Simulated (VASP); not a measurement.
A run of VASP 6.6.1:

File POSCAR:

```
PtRh
1.0
    0.0000000000      2.5833300000      2.5833300000
    2.5833300000      0.0000000000      2.5833300000
    2.5833300000      2.5833300000      0.0000000000
Rh Pt
1 1
Direct
    0.5000000000      0.5000000000      0.5000000000
    0.0000000000      0.0000000000      0.0000000000
```

File INCAR.step1:

```
PREC = Accurate
ENCUT = 520
EDIFF = 1E-7
ISMEAR = -1
SIGMA = 0.05
LREAL = F
LASPH = T
NELM = 100
ALGO = Normal
ISIF = 2
LWAVE = F
LCHARG = T
MAGMOM = 0 0 0 0 0 0
LORBIT = 11
LSORBIT = T
GGA_COMPAT = F
LMAXMIX = 4
GGA = CA
NBANDS = 37
```

Contents of KPOINTS.step1:

```
Automatic mesh
0
Gamma
  7 7 7
```

Contents of INCAR.step2:

```
PREC = Accurate
ENCUT = 520
EDIFF = 1E-7
ISMEAR = 0
SIGMA = 0.05
LREAL = F
LASPH = T
NELM = 100
ALGO = Normal
ISIF = 2
LWAVE = F
LCHARG = F
MAGMOM = 0 0 0 0 0 0
LORBIT = 11
LSORBIT = T
GGA_COMPAT = F
LMAXMIX = 4
GGA = CA
NBANDS = 37
ICHARG = 11
```

The input KPOINTS.step2:

```
path GXWKGLUWLK,UX
10
line-mode
reciprocal
 0.0000000000  0.0000000000  0.0000000000  G
 0.5000000000  0.0000000000  0.5000000000  X

 0.5000000000  0.0000000000  0.5000000000  X
 0.5000000000  0.2500000000  0.7500000000  W

 0.5000000000  0.2500000000  0.7500000000  W
 0.3750000000  0.3750000000  0.7500000000  K

 0.3750000000  0.3750000000  0.7500000000  K
 0.0000000000  0.0000000000  0.0000000000  G

 0.0000000000  0.0000000000  0.0000000000  G
 0.5000000000  0.5000000000  0.5000000000  L

 0.5000000000  0.5000000000  0.5000000000  L
 0.6250000000  0.2500000000  0.6250000000  U

 0.6250000000  0.2500000000  0.6250000000  U
 0.5000000000  0.2500000000  0.7500000000  W

 0.5000000000  0.2500000000  0.7500000000  W
 0.5000000000  0.5000000000  0.5000000000  L

 0.5000000000  0.5000000000  0.5000000000  L
 0.3750000000  0.3750000000  0.7500000000  K

 0.6250000000  0.2500000000  0.6250000000  U
 0.5000000000  0.0000000000  0.5000000000  X
```

Potentials or basis: VASP PAW LDA potentials, release 64 (Rh_pv, Pt).

The run is started by

```sh
$ cat potpaw_LDA.64/Rh_pv/POTCAR potpaw_LDA.64/Pt/POTCAR > POTCAR
$ cp INCAR.step1 INCAR
$ cp KPOINTS.step1 KPOINTS
$ mpirun -np 1 vasp_ncl > vasp.out
$ cp INCAR.step2 INCAR
$ cp KPOINTS.step2 KPOINTS
$ mpirun -np 1 vasp_ncl > vasp.out
```

Hardware: 1 thread of Intel(R) Xeon(R) Platinum 8559C (Emerald Rapids), with other jobs on the host.

Estimate the wall time of this run.

Wall time 2.6 min on 1 thread of Intel(R) Xeon(R) Platinum 8559C (Emerald Rapids) (shared host), peak memory 0.32 GiB. Counts: scf iterations 8, k points 100.
